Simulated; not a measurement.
# TiCdO3 (element-swapped structure): how the settings move a single-point run

How sensitive is a single-point run of TiCdO3 (element-swapped structure) to its settings? A reference run comes first, then four runs with altered input.

Method: reference: DFT PBE, plane waves, PAW, scalar-relativistic, no spin polarisation.

## 1. The system as given

The structure is cubic, space group Pm-3m (No. 221). Conventional cell: a = 3.792 Å, b = 3.792 Å, c = 3.792 Å, α = 90.00°, β = 90.00°, γ = 90.00°. Cd (site symmetry m-3m) has 12 O at 2.68 Å as nearest neighbours. Ti (site symmetry m-3m) is surrounded by 6 O at 1.90 Å. O (site symmetry 4/mmm) has 2 Ti at 1.90 Å and 4 Cd at 2.68 Å as nearest neighbours.

Coordinates:

```cif
data_structure
_symmetry_space_group_name_H-M 'Pm-3m'
_symmetry_Int_Tables_number 221
_cell_length_a 3.7923
_cell_length_b 3.7923
_cell_length_c 3.7923
_cell_angle_alpha 90.000
_cell_angle_beta 90.000
_cell_angle_gamma 90.000
_cell_volume 54.54
loop_
_atom_site_label
_atom_site_type_symbol
_atom_site_symmetry_multiplicity
_atom_site_Wyckoff_symbol
_atom_site_fract_x
_atom_site_fract_y
_atom_site_fract_z
_atom_site_occupancy
Cd1 Cd 1 a 0.00000 0.00000 0.00000 1
Ti1 Ti 1 b 0.50000 0.50000 0.50000 1
O1 O 3 c 0.50000 0.50000 0.00000 1
```

## 2. Reference

Input file input.yaml:

```yaml
crystal:
  lattice:
    - [3.7922828, 0.0, 0.0]
    - [0.0, 3.7922828, 0.0]
    - [0.0, 0.0, 3.7922828]
  atoms:
    - { symbol: Cd, position: [0.0, 0.0, 0.0] }
    - { symbol: Ti, position: [0.5, 0.5, 0.5] }
    - { symbol: O, position: [0.5, 0.5, 0.0] }
    - { symbol: O, position: [0.5, 0.0, 0.5] }
    - { symbol: O, position: [0.0, 0.5, 0.5] }
  symmetry: { tolerance: 0.0003 }
kpoints:
  mp_grid: { grid: [5, 5, 5], shift: [0, 0, 0] }
magnetization:
  spin_polarized: false
scf:
  occupations: { method: methfessel_paxton, width: 0.2025 }
hamiltonian:
  pseudopotentials: { kind: paw }
  xc: pbe
basis:
  ecutwfc: 420
output:
  forces: true
  stress: true
  eigenvalues: true
```

On the command line:

```console
$ dft run input.yaml --threads 1 --pin off --max-ram 2560MiB --backend cpu --events-out ev --progress --plain --runs-dir out
```

Standard output:

```text
Warning: RAYON_NUM_THREADS=1 ignored (pool sized by the plan → 1); use --threads N
Engine: dft, aarch64-unknown-linux-gnu
Pseudopotentials: kind: paw
Pseudopotential: Cd, paw, valence charge 20, recommended cutoff 420 eV (normal), Cd.paw
Pseudopotential: Ti, paw, valence charge 12, recommended cutoff 420 eV (normal), Ti.paw
Pseudopotential: O, paw, valence charge 6, recommended cutoff 420 eV (normal), O.paw
Functional definition: PBE
  parameter kappa = 0.804
  parameter beta = 0.06672455060314922
  exchange = pbe_x(kappa = kappa, mu = beta*pi^2/3)
  correlation = pbe_c(beta = beta)
Crystal: 5 atoms, lattice volume = 54.538 Å³
Basis set: ecut = 420 eV, 1045 PW (Γ), exchange–correlation on 54×54×54 points (8 copies of the dense FFT grid, shifted against one another)
Bands: 30, of which v1, the nominal top of the filled ones, is band 25 counted from 1 (24 counted from 0)
Symmetry: 48 space group operations
Space group: Pm-3m (ITA 221), of the structure as read, at distance tolerance 1.1e-3 Å
k-points: 10 of 125
Non-local potential: Cd, projectors of the file, l = 0: 3, l = 1: 2, l = 2: 2, l = 3: 1
Non-local potential: Ti, projectors of the file, l = 0: 3, l = 1: 2, l = 2: 3, l = 3: 1
Non-local potential: O, projectors of the file, l = 0: 2, l = 1: 2, l = 2: 1
PAW form: soft (Blöchl's): semilocal exchange-correlation on the pseudo side does not see the compensation charge
PAW one-centre angular grid: Cd, 590 points (default); XC on 64 Gauss nodes
PAW one-centre angular grid: Ti, 590 points (default); XC on 64 Gauss nodes
PAW one-centre angular grid: O, 110 points (default); XC on 64 Gauss nodes
Initial density: superposition of atomic densities (neutral atoms: chi_scale 0, normalization atom), corrected by the library's trained network
Initial wavefunctions: pseudopotential atomic-orbital guess
Functional: x = pbe(κ = 0.804, μ = 0.2195149727645171), c = pbe(β = 0.06672455060314922)
SCF iter   1: F=—  HF=-12459.180895 eV  |F-HF|=—  |Δ(HF+E_count)|=         —  Δρ=4.61e-3  dr2=1.67e-2  ethr=1.77e-3  ⟨swp⟩=5.0  Hψ=988  notcnv=0
preconditioner: auto → Resta (q_TF=auto, 2.689 Å⁻¹)  ε∞=8.6  [insulator: Δε(μ)=0.497 eV  Ē_g=10.669 eV  σ=0.203 eV  W_gap=0.99  n_scr=18 (ndim 8)  ℏωp=29.3 eV  f_vac=0.000  D(μ)=1.00/eV (n_scr^D=6)  ε∞_Penn≈8.6]
SCF iter   2: F=—  HF=-12459.178407 eV  |F-HF|=—  |Δ(HF+E_count)|=   2.49e-3  S|Δr|=    0.00e0  Δρ=1.99e-3  dr2=5.36e-3  ethr=3.34e-5  ⟨swp⟩=2.0  Hψ=434  notcnv=0
SCF iter   3: F=—  HF=-12459.176893 eV  |F-HF|=—  |Δ(HF+E_count)|=   1.51e-3  S|Δr|=    0.00e0  Δρ=7.09e-4  dr2=7.58e-4  ethr=1.07e-5  ⟨swp⟩=2.0  Hψ=346  notcnv=0
SCF iter   4: F=—  HF=-12459.176631 eV  |F-HF|=—  |Δ(HF+E_count)|=   2.61e-4  S|Δr|=    0.00e0  Δρ=1.51e-4  dr2=7.76e-6  ethr=1.52e-6  ⟨swp⟩=2.1  Hψ=404  notcnv=0
SCF iter   5: F=—  HF=-12459.176172 eV  |F-HF|=—  |Δ(HF+E_count)|=   4.60e-4  S|Δr|=    0.00e0  Δρ=4.66e-5  dr2=6.42e-7  ethr=1.55e-8  ⟨swp⟩=2.0  Hψ=538  notcnv=0
SCF iter   6: F=-12459.176172 eV  HF=-12459.176172 eV  |F-HF|=1.74e-8  |Δ(HF+E_count)|=   2.77e-8  S|Δr|=    0.00e0  Δρ=1.52e-5  dr2=6.00e-8  ethr=2.00e-10  ⟨swp⟩=7.5  Hψ=1224  notcnv=0
SCF 1 converged in 6 iterations: F = -12459.176172 eV  dr2 = 6.00e-8
SCF converged after 6 iterations
Stability not checked: this state was not tested for a lower state beside it, because cold or Methfessel-Paxton smearing, or corrected tetrahedra, fill the levels in a way that the test cannot read (fill_not_monotonic; see scf.lower_state_search)
Free energy (F): -12459.176172 eV
Harris-Foulkes:  -12459.176172 eV  (|F-HF|=1.74e-8)
Internal energy: -12459.182267 eV  (E = F + TS)
E sigma→0 (E₀):  -12459.177696 eV
Entropy (-TS):   0.006095 eV (1.219 meV/atom)
Fermi energy:    11.791223 eV
Step filling:    the computed levels leave a gap of 0.3785 eV = 1.9 smearing widths at the electron count; against every level under it full and every level over it empty, smearing changes F+E_penalty+E_count by +5.542 meV and its σ→0 estimate by +4.018 meV
--- Per-component energies (eV) ---
  E_band       = -519.851644
  E_kinetic    = 1309.838921
  E_local      = -4418.939720  (includes V_loc(G=0)·N_el)
  E_nonlocal   = 183.046329
  E_hartree    = 1927.202908
  E_xc         = -497.479977
  E_vxc        = -628.666793  (∫ρ·V_xc dr)
  E_paw        = -5606.053955  (= ΣΔE_a)
  E_vpaw       = -819.539015  (= ΣTr[D̂ρ^β])
  E_aug_tail   = 0.007525  (compensation charges beyond the density's cutoff)
  E_ewald      = -5356.804297
  E_smearing   = 0.006095  (= −TS)
  E_closure    = -0.000000  (closes the sum)
  Σ components = -12459.176172   (vs F -12459.176172, Δ=0.00e0)
--- Forces (eV/Å), atoms counted from 1 ---
  atom   1  Cd    -0.00000000    -0.00000000    -0.00000000
  atom   2  Ti    -0.00000000    -0.00000000    -0.00000000
  atom   3  O     -0.00000000    -0.00000000    -0.00000000
  atom   4  O      0.00000000    -0.00000000    -0.00000000
  atom   5  O      0.00000000     0.00000000    -0.00000000
  max |Σ_I F_I| component: 1.31e-29 eV/Å
--- Stress (GPa, compression-positive) ---
       14.565321       0.000000      -0.000000
        0.000000      14.565321       0.000000
       -0.000000       0.000000      14.565321
  P = ⅓ Tr σ = 14.5653 GPa (145.653 kbar)
--- Band table (eV; the first three rows and the last of 10) ---
  k-point 0: bands = ["-89.6314", "-50.7192", "-50.7192", "-50.7192", "-44.4287", "-20.7489", "-20.7489", "-20.7489", "-6.2665", "-5.0002", "-5.0002", "4.3946", "4.3946", "4.4766", "4.4766", "4.4766", "8.2251", "8.2251", "8.2251", "10.4717", "10.4717", "10.4717", "11.2084", "11.2084", "11.2084", "12.0212", "13.9859", "13.9859", "13.9859", "16.6520"]
  k-point 1: bands = ["-89.6314", "-50.7196", "-50.7192", "-50.7192", "-44.4280", "-20.7861", "-20.7474", "-20.7474", "-6.0808", "-4.9789", "-4.8851", "4.2987", "4.3774", "4.3774", "4.4555", "4.4833", "7.6758", "8.3883", "8.3883", "9.6467", "10.1328", "10.1328", "10.4765", "11.1031", "11.1031", "13.3192", "13.9783", "14.7454", "14.7454", "16.6524"]
  k-point 2: bands = ["-89.6314", "-50.7202", "-50.7191", "-50.7191", "-44.4269", "-20.8453", "-20.7450", "-20.7450", "-5.8060", "-4.9439", "-4.6393", "4.1463", "4.2310", "4.2310", "4.4940", "4.5573", "7.0953", "7.9203", "8.6661", "8.6661", "9.5725", "9.5725", "10.4863", "11.1676", "11.1676", "13.9660", "15.3229", "15.7724", "15.7724", "16.6528"]
  k-point 9: bands = ["-89.6313", "-50.7201", "-50.7201", "-50.7200", "-44.4232", "-20.8359", "-20.8356", "-20.8356", "-4.6498", "-4.5100", "-4.5100", "4.4272", "4.4581", "4.4581", "4.5757", "4.5757", "6.6097", "6.7857", "6.7857", "7.2905", "7.4013", "7.4013", "11.5923", "11.5923", "11.6060", "13.7239", "16.2698", "16.3590", "16.3590", "20.6522"]
```

Run time: 1 s. Hardware: 1 thread of Arm Neoverse V2, shared host; peak memory 0.3 GiB.

## 3. Changed: n_extra_bands 1

Changes to input.yaml since step 2:

```diff
@@ -18,2 +18,3 @@
   occupations: { method: methfessel_paxton, width: 0.2025 }
+  n_extra_bands: 1
 hamiltonian:
@@ -27 +28,5 @@
   eigenvalues: true
+  write_density: true
+  write_potential: true
+  elf: true
+  volumetric_format: npy
```

On the command line:

```console
$ dft run input.yaml --threads 1 --pin off --max-ram 2560MiB --backend cpu --events-out ev --progress --plain --runs-dir out
```

Standard output:

```text
Warning: RAYON_NUM_THREADS=1 ignored (pool sized by the plan → 1); use --threads N
scf.n_extra_bands = 1 over 25 filled bands (N_el = 50.0): the run solves 26 bands
[... 10 set-up lines as earlier in the session ...]
Crystal: 5 atoms, lattice volume = 54.538 Å³
Basis set: ecut = 420 eV, 1045 PW (Γ), exchange–correlation on 54×54×54 points (8 copies of the dense FFT grid, shifted against one another)
Bands: 26, of which v1, the nominal top of the filled ones, is band 25 counted from 1 (24 counted from 0)
[... 2 set-up lines as earlier in the session ...]
k-points: 10 of 125
[... 10 set-up lines as earlier in the session ...]
SCF iter   1: F=—  HF=-12459.181083 eV  |F-HF|=—  |Δ(HF+E_count)|=         —  Δρ=4.59e-3  dr2=1.66e-2  ethr=1.77e-3  ⟨swp⟩=5.0  Hψ=878  notcnv=0
preconditioner: auto → Resta (q_TF=auto, 2.689 Å⁻¹)  ε∞=11.0  [insulator: Δε(μ)=0.497 eV  Ē_g=9.258 eV  σ=0.203 eV  W_gap=0.99  n_scr=18 (ndim 8)  ℏωp=29.3 eV  f_vac=0.000  D(μ)=1.00/eV (n_scr^D=6)  ε∞_Penn≈11.0]
SCF iter   2: F=—  HF=-12459.178136 eV  |F-HF|=—  |Δ(HF+E_count)|=   2.95e-3  S|Δr|=    0.00e0  Δρ=1.91e-3  dr2=4.81e-3  ethr=3.33e-5  ⟨swp⟩=2.0  Hψ=414  notcnv=0
SCF iter   3: F=—  HF=-12459.177052 eV  |F-HF|=—  |Δ(HF+E_count)|=   1.08e-3  S|Δr|=    0.00e0  Δρ=1.30e-3  dr2=1.32e-3  ethr=9.63e-6  ⟨swp⟩=2.0  Hψ=342  notcnv=0
SCF iter   4: F=—  HF=-12459.176695 eV  |F-HF|=—  |Δ(HF+E_count)|=   3.58e-4  S|Δr|=    0.00e0  Δρ=4.93e-4  dr2=1.80e-4  ethr=2.63e-6  ⟨swp⟩=2.0  Hψ=355  notcnv=0
SCF iter   5: F=—  HF=-12459.176646 eV  |F-HF|=—  |Δ(HF+E_count)|=   4.82e-5  S|Δr|=    0.00e0  Δρ=1.18e-4  dr2=4.66e-6  ethr=3.61e-7  ⟨swp⟩=2.2  Hψ=400  notcnv=0
SCF iter   6: F=—  HF=-12459.176172 eV  |F-HF|=—  |Δ(HF+E_count)|=   4.75e-4  S|Δr|=    0.00e0  Δρ=4.07e-5  dr2=5.29e-7  ethr=9.32e-9  ⟨swp⟩=2.0  Hψ=469  notcnv=0
SCF iter   7: F=-12459.176172 eV  HF=-12459.176172 eV  |F-HF|=3.80e-9  |Δ(HF+E_count)|=   7.77e-8  S|Δr|=    0.00e0  Δρ=1.34e-5  dr2=6.39e-8  ethr=2.00e-10  ⟨swp⟩=7.8  Hψ=1656  notcnv=0
SCF 1 converged in 7 iterations: F = -12459.176172 eV  dr2 = 6.39e-8
SCF converged after 7 iterations
Stability not checked: this state was not tested for a lower state beside it, because cold or Methfessel-Paxton smearing, or corrected tetrahedra, fill the levels in a way that the test cannot read (fill_not_monotonic; see scf.lower_state_search)
Free energy (F): -12459.176172 eV
Harris-Foulkes:  -12459.176172 eV  (|F-HF|=3.80e-9)
Internal energy: -12459.182267 eV  (E = F + TS)
E sigma→0 (E₀):  -12459.177695 eV
Entropy (-TS):   0.006095 eV (1.219 meV/atom)
Fermi energy:    11.791210 eV
Step filling:    the computed levels leave a gap of 0.3785 eV = 1.9 smearing widths at the electron count; against every level under it full and every level over it empty, smearing changes F+E_penalty+E_count by +5.542 meV and its σ→0 estimate by +4.018 meV
--- Per-component energies (eV) ---
  E_band       = -519.852732
  E_kinetic    = 1309.839053
  E_local      = -4418.939750  (includes V_loc(G=0)·N_el)
  E_nonlocal   = 183.046233
  E_hartree    = 1927.202853
  E_xc         = -497.479934
  E_vxc        = -628.666739  (∫ρ·V_xc dr)
  E_paw        = -5606.053950  (= ΣΔE_a)
  E_vpaw       = -819.539446  (= ΣTr[D̂ρ^β])
  E_aug_tail   = 0.007525  (compensation charges beyond the density's cutoff)
  E_ewald      = -5356.804297
  E_smearing   = 0.006095  (= −TS)
  E_closure    = -0.000000  (closes the sum)
  Σ components = -12459.176172   (vs F -12459.176172, Δ=0.00e0)
--- Forces (eV/Å), atoms counted from 1 ---
  atom   1  Cd    -0.00000000     0.00000000     0.00000000
  atom   2  Ti     0.00000000     0.00000000     0.00000000
  atom   3  O      0.00000000    -0.00000000     0.00000000
  atom   4  O      0.00000000    -0.00000000    -0.00000000
  atom   5  O      0.00000000    -0.00000000     0.00000000
  max |Σ_I F_I| component: 1.01e-28 eV/Å
--- Stress (GPa, compression-positive) ---
       14.565171       0.000000      -0.000000
       -0.000000      14.565171       0.000000
        0.000000       0.000000      14.565171
  P = ⅓ Tr σ = 14.5652 GPa (145.652 kbar)
--- Band table (eV; the first three rows and the last of 10) ---
  k-point 0: bands = ["-89.6314", "-50.7192", "-50.7192", "-50.7192", "-44.4289", "-20.7490", "-20.7490", "-20.7490", "-6.2665", "-5.0002", "-5.0002", "4.3946", "4.3946", "4.4766", "4.4766", "4.4766", "8.2251", "8.2251", "8.2251", "10.4717", "10.4717", "10.4717", "11.2083", "11.2083", "11.2083", "12.0212"]
  k-point 1: bands = ["-89.6314", "-50.7196", "-50.7192", "-50.7192", "-44.4281", "-20.7862", "-20.7475", "-20.7475", "-6.0809", "-4.9789", "-4.8851", "4.2987", "4.3774", "4.3774", "4.4555", "4.4833", "7.6757", "8.3883", "8.3883", "9.6467", "10.1327", "10.1327", "10.4765", "11.1031", "11.1031", "13.3192"]
  k-point 2: bands = ["-89.6313", "-50.7202", "-50.7191", "-50.7191", "-44.4270", "-20.8454", "-20.7451", "-20.7451", "-5.8060", "-4.9439", "-4.6393", "4.1463", "4.2310", "4.2310", "4.4940", "4.5573", "7.0953", "7.9202", "8.6660", "8.6660", "9.5725", "9.5725", "10.4863", "11.1675", "11.1675", "13.9659"]
  k-point 9: bands = ["-89.6313", "-50.7200", "-50.7200", "-50.7200", "-44.4233", "-20.8360", "-20.8357", "-20.8357", "-4.6498", "-4.5100", "-4.5100", "4.4272", "4.4581", "4.4581", "4.5757", "4.5757", "6.6097", "6.7857", "6.7857", "7.2904", "7.4012", "7.4012", "11.5923", "11.5923", "11.6060", "13.7239"]
```

It took 1.3 s on 1 thread of Arm Neoverse V2, shared host; peak memory 0.31 GiB.

Same state: the changed band count leaves the energy within 0.5 meV/atom.

## 4. Variant: symmetry.detect false, mp_grid.grid [3, 3, 3], tolerance left out

Changes to input.yaml since step 2:

```diff
@@ -11,5 +11,5 @@
     - { symbol: O, position: [0.0, 0.5, 0.5] }
-  symmetry: { tolerance: 0.0003 }
+  symmetry: { detect: false }
 kpoints:
-  mp_grid: { grid: [5, 5, 5], shift: [0, 0, 0] }
+  mp_grid: { grid: [3, 3, 3], shift: [0, 0, 0] }
 magnetization:
```

On the command line:

```console
$ dft run input.yaml --threads 1 --pin off --max-ram 2560MiB --backend cpu --events-out ev --progress --plain --runs-dir out
```

Standard output:

```text
Warning: RAYON_NUM_THREADS=1 ignored (pool sized by the plan → 1); use --threads N
[... 10 set-up lines as earlier in the session ...]
Crystal: 5 atoms, lattice volume = 54.538 Å³
Basis set: ecut = 420 eV, 1045 PW (Γ), exchange–correlation on 54×54×54 points (8 copies of the dense FFT grid, shifted against one another)
Bands: 30, of which v1, the nominal top of the filled ones, is band 25 counted from 1 (24 counted from 0)
Symmetry: 1 space group operations
k-points: 14 of 27 (time reversal used)
[... 10 set-up lines as earlier in the session ...]
SCF iter   1: F=—  HF=-12459.072628 eV  |F-HF|=—  |Δ(HF+E_count)|=         —  Δρ=7.05e-3  dr2=3.11e-2  ethr=1.77e-3  ⟨swp⟩=5.0  Hψ=1399  notcnv=0
preconditioner: auto → Resta (q_TF=auto, 2.689 Å⁻¹)  ε∞=8.6  [insulator: Δε(μ)=0.746 eV  Ē_g=10.654 eV  σ=0.203 eV  W_gap=1.04  n_scr=18 (ndim 8)  ℏωp=29.3 eV  f_vac=0.000  D(μ)=-0.06/eV (n_scr^D=0)  ε∞_Penn≈8.6]
SCF iter   2: F=—  HF=-12459.051684 eV  |F-HF|=—  |Δ(HF+E_count)|=   2.09e-2  S|Δr|=    0.00e0  Δρ=2.49e-3  dr2=5.89e-3  ethr=6.23e-5  ⟨swp⟩=2.0  Hψ=555  notcnv=0
SCF iter   3: F=—  HF=-12459.050151 eV  |F-HF|=—  |Δ(HF+E_count)|=   1.53e-3  S|Δr|=    0.00e0  Δρ=9.88e-4  dr2=1.07e-3  ethr=1.18e-5  ⟨swp⟩=2.1  Hψ=501  notcnv=0
SCF iter   4: F=—  HF=-12459.049761 eV  |F-HF|=—  |Δ(HF+E_count)|=   3.90e-4  S|Δr|=    0.00e0  Δρ=2.25e-4  dr2=2.52e-5  ethr=2.14e-6  ⟨swp⟩=2.0  Hψ=575  notcnv=0
SCF iter   5: F=—  HF=-12459.049220 eV  |F-HF|=—  |Δ(HF+E_count)|=   5.41e-4  S|Δr|=    0.00e0  Δρ=6.72e-5  dr2=1.76e-6  ethr=5.03e-8  ⟨swp⟩=2.4  Hψ=731  notcnv=0
SCF iter   6: F=-12459.049220 eV  HF=-12459.049220 eV  |F-HF|=1.42e-9  |Δ(HF+E_count)|=   7.72e-8  S|Δr|=    0.00e0  Δρ=1.43e-5  dr2=6.36e-8  ethr=2.00e-10  ⟨swp⟩=6.4  Hψ=1763  notcnv=0
SCF 1 converged in 6 iterations: F = -12459.049220 eV  dr2 = 6.36e-8
SCF converged after 6 iterations
Stability not checked: this state was not tested for a lower state beside it, because cold or Methfessel-Paxton smearing, or corrected tetrahedra, fill the levels in a way that the test cannot read (fill_not_monotonic; see scf.lower_state_search)
Free energy (F): -12459.049220 eV
Harris-Foulkes:  -12459.049220 eV  (|F-HF|=1.42e-9)
Internal energy: -12459.069134 eV  (E = F + TS)
E sigma→0 (E₀):  -12459.054199 eV
Entropy (-TS):   0.019914 eV (3.983 meV/atom)
Fermi energy:    11.563558 eV
Step filling:    the computed levels leave a gap of 0.6007 eV = 3.0 smearing widths at the electron count; against every level under it full and every level over it empty, smearing changes F+E_penalty+E_count by +15.968 meV and its σ→0 estimate by +10.990 meV
--- Per-component energies (eV) ---
  E_band       = -519.926895
  E_kinetic    = 1309.971207
  E_local      = -4418.623010  (includes V_loc(G=0)·N_el)
  E_nonlocal   = 182.931311
  E_hartree    = 1926.932327
  E_xc         = -497.433815
  E_vxc        = -628.605919  (∫ρ·V_xc dr)
  E_paw        = -5606.050400  (= ΣΔE_a)
  E_vpaw       = -819.462812  (= ΣTr[D̂ρ^β])
  E_aug_tail   = 0.007544  (compensation charges beyond the density's cutoff)
  E_ewald      = -5356.804297
  E_smearing   = 0.019914  (= −TS)
  E_closure    = -0.000000  (closes the sum)
  Σ components = -12459.049220   (vs F -12459.049220, Δ=0.00e0)
--- Forces (eV/Å), atoms counted from 1 ---
  atom   1  Cd    -0.00000073     0.00000044    -0.00000109
  atom   2  Ti     0.00000009    -0.00000009     0.00000027
  atom   3  O     -0.00000007    -0.00000005    -0.00000012
  atom   4  O     -0.00000006     0.00000007    -0.00000005
  atom   5  O     -0.00000008    -0.00000003    -0.00000003
  max |Σ_I F_I| component: 1.02e-6 eV/Å
--- Stress (GPa, compression-positive) ---
       14.848101      -0.000000       0.000000
       -0.000000      14.848100      -0.000000
        0.000000      -0.000000      14.848108
  P = ⅓ Tr σ = 14.8481 GPa (148.481 kbar)
--- Band table (eV; the first three rows and the last of 14) ---
  k-point 0: bands = ["-89.6409", "-50.7289", "-50.7289", "-50.7289", "-44.5028", "-20.8165", "-20.8165", "-20.8165", "-6.2401", "-4.9704", "-4.9704", "4.3863", "4.3863", "4.4678", "4.4678", "4.4678", "8.2450", "8.2450", "8.2450", "10.5004", "10.5004", "10.5004", "11.2409", "11.2409", "11.2409", "12.0256", "13.9362", "13.9362", "13.9362", "16.5971"]
  k-point 1: bands = ["-89.6409", "-50.7297", "-50.7288", "-50.7288", "-44.5012", "-20.8954", "-20.8133", "-20.8133", "-5.8507", "-4.9236", "-4.6884", "4.1806", "4.2624", "4.2624", "4.4822", "4.5201", "7.2320", "8.3939", "8.6000", "8.6000", "9.7458", "9.7458", "10.5102", "11.1702", "11.1702", "13.9197", "14.6609", "15.4611", "15.4611", "16.5977"]
  k-point 2: bands = ["-89.6409", "-50.7297", "-50.7288", "-50.7288", "-44.5012", "-20.8954", "-20.8133", "-20.8133", "-5.8507", "-4.9236", "-4.6884", "4.1806", "4.2624", "4.2624", "4.4822", "4.5201", "7.2320", "8.3939", "8.6000", "8.6000", "9.7458", "9.7458", "10.5102", "11.1702", "11.1702", "13.9197", "14.6609", "15.4611", "15.4611", "16.5977"]
  k-point 13: bands = ["-89.6409", "-50.7296", "-50.7296", "-50.7296", "-44.4982", "-20.8882", "-20.8874", "-20.8874", "-4.9221", "-4.5658", "-4.5658", "4.2864", "4.3222", "4.3222", "4.5323", "4.5323", "6.8325", "7.2421", "7.2421", "7.8299", "7.8345", "7.8345", "11.3781", "11.3781", "11.4249", "14.4089", "15.9617", "16.0357", "16.0357", "19.8698"]
```

It took 2 s on 1 thread of Arm Neoverse V2, shared host; peak memory 0.31 GiB.

Changing the use of symmetry and k-point mesh moves the energy by +25.4 meV/atom, and the gap on the mesh goes from 0.38 to 0.60 eV. Sampling errors of the energy have no fixed sign. Of the settings changed, the mesh is the one that moves energies this far. A gap read on a mesh depends on which points the mesh holds, and a coarse mesh shifts the density too. The variant is not converged in its settings.

(Continued in part 2 of 2.)
